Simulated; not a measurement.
InGaN2, ordered on the wurtzite lattice (P3m1) with 4 atoms a cell, relaxed with r2SCAN, was run under altered settings. All numbers are computed, without spin polarisation but where a row says otherwise.

```yaml
crystal:
  lattice:
    - [3.35939, 0.00000, 0.00000]
    - [-1.67969, 2.90931, 0.00000]
    - [0.00000, 0.00000, 5.50480]
  atoms:
    - { symbol: Ga, position: [0.33333, 0.66667, 0.00242] }
    - { symbol: In, position: [0.66667, 0.33333, 0.50027] }
    - { symbol: N, position: [0.33333, 0.66667, 0.35170] }
    - { symbol: N, position: [0.66667, 0.33333, 0.89561] }
```

The base run's other keys:
```yaml
kpoints:
  mp_grid: { grid: [6, 6, 2] }
hamiltonian:
  xc: hse06
scf:
  occupations: { method: fixed }
  n_extra_bands: 5
```

It takes 17 iterations with 1099 plane waves at 420 eV and 14 k points, and leaves a mean stress of -0.94 GPa. The gap over this mesh is 1.414 eV. It ran on 4 threads of Arm Neoverse V2 (shared host).

Outcomes, with energy and stress as changes against the base:
```tsv
setting	outcome	ΔF (meV/atom)	Δ mean stress (GPa)	gap on the mesh (eV)	iterations	wall time
PBE hybrid, exx coeff 0.05, omega 0.3 1/Å	converged	–	+4.6	0.515	15	13 s
PBE hybrid, exx coeff 0.75, omega 0.3 1/Å	converged	–	-8.8	3.288	28	18 s
scf.occupations: methfessel_paxton 0.05	converged	0.0	0.0	1.414	17	13 s
```
A dash marks a value that wasn't obtained or can't be compared. Stress is positive in compression. The base took 14 s. The base's mesh is coarse for a hybrid, so its own values aren't converged.

- PBE hybrid, exx coeff 0.05, omega 0.3 1/Å. That is 5 % exact exchange, screened with ω = 0.3 1/Å, against HSE06's 25 % screened at 0.208 1/Å. The mean stress moves by +4.6 GPa and the gap on the mesh by -0.899 eV (to 0.515). Totals of different functionals aren't comparable.
- PBE hybrid, exx coeff 0.75, omega 0.3 1/Å. That is 75 % exact exchange, screened with ω = 0.3 1/Å, against HSE06's 25 % screened at 0.208 1/Å. The mean stress moves by -8.8 GPa and the gap on the mesh by +1.874 eV (to 3.288). Totals of different functionals aren't comparable.

Within 1 meV an atom, 0.1 GPa and 0.005 eV of the base stay: scf.occupations: methfessel_paxton 0.05.

Spin-orbit coupling is left out, which matters wherever the heavy atoms make up the band edges.

The stress of a hybrid is loosely converged in these runs.

The meshes of the hybrids are coarse, so their gaps aren't converged to the digits shown.
